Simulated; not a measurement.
SiSnH$_{8}$: reading a single point

```
Sn Si H
1.0
     0.02513    4.45132   -0.03703
     4.32016   -2.20114    0.03553
    -0.16631    2.28701   -7.51906
Sn Si H
1 1 8
Cartesian
  3.1363 4.2026 -5.7488
  1.1259 0.4995 -1.7290
  1.9750 5.1866 -6.0792
  0.2055 2.7977 -5.1875
  2.3305 -0.7068 -1.5026
  4.1226 1.8089 -2.2492
  2.6724 3.2579 -4.3265
  3.7082 3.2451 -6.9932
  1.4427 1.2446 -3.1339
  0.7808 1.3224 -0.4897
```

Single point with RPBE, no spin polarisation. Cutoff 420 eV, PAW datasets, 5×4×3 Γ-centred k mesh, fermi-dirac filling (width 0.1 eV).

Question: Give the Bader charges.

Answer: Bader charges in e: Si +2.33, Sn +1.36, H -0.64 to -0.32. In the mean Si gives up most and H takes most.

Question: Is it stable against the elements?

Answer: 0.29 eV an atom against the elements' usual phases (free molecules for gases, crystals otherwise, with no correction for O₂ or N₂), so at this geometry it isn't bound against them. Relaxing would lower it.

Question: What do density and ELF say about some of the short contacts?

Answer: Sn–H at 1.56 Å: least valence density 1.01 e/Å³ and ELF 0.54 there. Si–H at 1.53 Å is left out, since its least density falls inside a PAW sphere. Both are smooth PAW fields, read partly inside the augmentation spheres.

Question: Metal or insulator? Give the gap.

Answer: The gap on the k mesh is 4.67 eV; the mesh may miss the band edges, so the true gap of this level can be smaller.

Origin: a cell with a point defect, so it need not be a known compound. Caveats: an odd or shifted mesh can miss the band edges, so this level's true gap may be smaller; no spin-orbit coupling, which can shift this gap by tenths of an eV; atoms or cell far from equilibrium; forces of this functional can be a tenth off on these datasets.

Time and hardware: the run behind this (10 atoms in its input) took 1.8 min of wall time on 2 threads (processor not recorded). The program was a development build.
